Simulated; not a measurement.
A relaxed cell of Y3Al2N5 is given with its symmetry left out. The cell was found from a structure generator's guess, not taken from experiment.

These are results of DFT PBE, scalar-relativistic, plane waves, PAW, not measurements. Cutoff 420 eV, Γ-centred mesh, Gaussian smearing, no spin polarisation.

```
CELL_PARAMETERS angstrom
1.63948 0.94655 13.13303
-1.63948 0.94655 13.13303
0.00000 -1.89311 13.13303
ATOMIC_POSITIONS crystal
Y 0.00000 0.00000 0.00000
Y 0.20368 0.20368 0.20368
Y 0.79632 0.79632 0.79632
Al 0.39825 0.39825 0.39825
Al 0.60175 0.60175 0.60175
N 0.70311 0.70311 0.70311
N 0.29689 0.29689 0.29689
N 0.90671 0.90671 0.90671
N 0.50000 0.50000 0.50000
N 0.09329 0.09329 0.09329
```

Energies over the elements count from the elements' standard structures at the same level (N₂ as a molecule), with no fitted energy shifts.

(1) Find its symmetry and describe it.

(2) What is its formation energy per atom?

(3) Is it a metal?

Answers

(1) R-3m (No. 166), with Y and Al ordered on rock salt sites. Conventional cell: a = 3.279 Å, c = 39.399 Å. Y on a site of symmetry -3m is surrounded by 6 N at 2.38 Å and 6 Al at 3.18 Å; Y on a site of symmetry 3m has 6 N at 2.37–2.39 Å and 3 Al at 3.18 Å; Al is surrounded by 6 N at 2.20 Å and 6 Y at 3.18 Å; N on a site of symmetry 3m has 3 Al at 2.20 Å and 3 Y at 2.38 Å; 2 more sites not described.

(2) −1.276 eV/atom. A negative formation energy is needed for stability but isn't enough: competing phases decide.

(3) No, the gap on the 12×12×12 mesh is 0.55 eV.

The last run used a 12×12×12 mesh for its 10-atom cell and Gaussian smearing of 0.02 eV. Kohn–Sham gaps at this level usually fall short of measured ones. A structure relaxed within its symmetry needn't be a true minimum.

Wall time of the runs with 10 atoms in the input, where recorded: PBE single point, 7.4 s; PBE cell relaxation (2 runs), 56 s to 2.5 min each. They ran on 4 threads of Intel Xeon at 2.5 GHz (Skylake/Cascade Lake). Launch command: `dft run input.yaml --threads 4 --pin off --max-ram 8192MiB --backend cpu --events-out ev --progress --plain --runs-dir out`. This isn't a like-for-like benchmark. The hosts were shared, so the times are rough. The program was a development build.
